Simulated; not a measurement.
input.yaml

```yaml
crystal:
  lattice:
    - [2.5171705039, 0.0, 0.0]
    - [0.0, 2.5171705039, 0.0]
    - [0.0, 0.0, 2.5171705039]
  atoms:
    - { symbol: Pt, position: [0.0, 0.0, 0.0] }
hamiltonian:
  xc: pbesol
  pseudopotentials:
    kind: paw
    paw:
      Pt: "pseudopotentials/Pt.paw"
basis:
  ecutwfc: 420
  fft_grid_basis: typed
kpoints:
  mp_grid: { grid: [14, 14, 14], shift: [0, 0, 0] }
magnetization:
  spin_polarized: false
scf:
  occupations: { method: fermi_dirac, width: 0.1 }
  lower_state_search: "off"
output:
  stress: true
```

Terminal output

```
Warning: the record states the generating functional pbe (its physics header spells it `PBE`), which answers neither for hamiltonian.xc's functional nor for the pbesol family's — results may be inconsistent (PPs are generated against a specific XC)
Engine: dft, aarch64-unknown-linux-gnu
Pseudopotentials: kind: paw
Pseudopotential: Pt, paw, valence charge 18, recommended cutoff 420 eV (normal) 
Functional definition: PBEsol
  exchange = pbesol_x
  correlation = pbesol_c
Crystal: 1 atoms, lattice volume = 15.949 Å³
Basis set: ecut = 420 eV, 305 PW (Γ)
Bands: 13, of which v1, the nominal top of the filled ones, is band 9 counted from 1 (8 counted from 0)
Symmetry: 48 space group operations
Space group: Pm-3m (ITA 221), of the structure as read, at distance tolerance 2.5e-5 Å
k-points: 120 of 2744
Non-local potential: Pt, projectors of the file, l = 0: 3, l = 1: 2, l = 2: 2, l = 3: 1
PAW form: soft (Blöchl's): semilocal exchange-correlation on the pseudo side does not see the compensation charge
PAW frozen core: Pt, regenerated for the run's functional, and the local potential with it (the file was generated under x = pbe(κ = 0.804, μ = 0.2195149727645171), c = pbe(β = 0.06672455060314922))
PAW one-centre angular grid: Pt, 590 points (default); XC on 64 Gauss nodes
Initial density: superposition of atomic densities (neutral atoms: chi_scale 0, normalization atom), corrected by the library's trained network
Initial wavefunctions: pseudopotential atomic-orbital guess
Functional: x = pbesol(κ = 0.804, μ = 0.12345679012345678), c = pbesol(β = 0.046)
SCF iter   1: F=—  HF=-12383.205049 eV  |F-HF|=—  |Δ(HF+E_count)|=         —  Δρ=8.51e-3  dr2=1.26e-2  ethr=1.77e-3  ⟨swp⟩=4.9  Hψ=8617  notcnv=0
SCF iter   2: F=—  HF=-12383.201767 eV  |F-HF|=—  |Δ(HF+E_count)|=   3.28e-3  Δρ=3.86e-3  dr2=2.72e-3  ethr=7.01e-5  ⟨swp⟩=1.1  Hψ=2535  notcnv=0
SCF iter   3: F=—  HF=-12383.201011 eV  |F-HF|=—  |Δ(HF+E_count)|=   7.56e-4  Δρ=5.75e-4  dr2=3.72e-5  ethr=1.51e-5  ⟨swp⟩=2.2  Hψ=2044  notcnv=0
SCF iter   4: F=—  HF=-12383.201019 eV  |F-HF|=—  |Δ(HF+E_count)|=   8.52e-6  Δρ=7.10e-5  dr2=5.75e-7  ethr=2.07e-7  ⟨swp⟩=2.2  Hψ=2325  notcnv=0
iter 5 did not close the SCF: its close was put off for the readings that it lacked (scf_convergence_deferred on its scf_iter line)
SCF iter   5: F=-12383.201019 eV  HF=-12383.201019 eV  |F-HF|=1.61e-9  |Δ(HF+E_count)|=   7.46e-8  Δρ=4.84e-6  dr2=2.57e-9  ethr=3.19e-9  ⟨swp⟩=2.8  Hψ=2614  notcnv=0
SCF iter   6: F=-12383.201019 eV  HF=-12383.201019 eV  |F-HF|=2.73e-11  |Δ(HF+E_count)|=  1.22e-10  Δρ=5.75e-7  dr2=3.16e-11  ethr=1.43e-11  ⟨swp⟩=1.3  Hψ=4812  notcnv=0
SCF 1 converged in 6 iterations: F = -12383.201019 eV  dr2 = 3.16e-11
SCF converged after 6 iterations
Free energy (F): -12383.201019 eV
Harris-Foulkes:  -12383.201019 eV  (|F-HF|=2.73e-11)
Internal energy: -12383.160221 eV  (E = F + TS)
E sigma→0 (E₀):  -12383.180620 eV
Entropy (-TS):   -0.040798 eV (-40.798 meV/atom)
Fermi energy:    21.546242 eV
--- Per-component energies (eV) ---
  E_band       = -161.420888
  E_kinetic    = 641.479682
  E_local      = -1631.202019  (includes V_loc(G=0)·N_el)
  E_nonlocal   = 203.548774
  E_hartree    = 610.568592
  E_xc         = -261.216959
  E_vxc        = -303.554661  (∫ρ·V_xc dr)
  E_paw        = -9317.210973  (= ΣΔE_a)
  E_vpaw       = -292.830305  (= ΣTr[D̂ρ^β])
  E_aug_tail   = 0.000195  (compensation charges beyond the density's cutoff)
  E_ewald      = -2629.414494
  E_core_change = 0.286981  (= ΣΔE_core)
  E_smearing   = -0.040798  (= −TS)
  E_closure    = -0.000000  (closes the sum)
  Σ components = -12383.201019   (vs F -12383.201019, Δ=0.00e0)
--- Stress (GPa, compression-positive) ---
       22.545755       0.000000      -0.000000
       -0.000000      22.545755       0.000000
        0.000000       0.000000      22.545755
  P = ⅓ Tr σ = 22.5458 GPa (225.458 kbar)
```

Timing: the PBEsol equation of state behind this took 0.95 s of wall time on 2 threads (processor not recorded). The program was a development build.
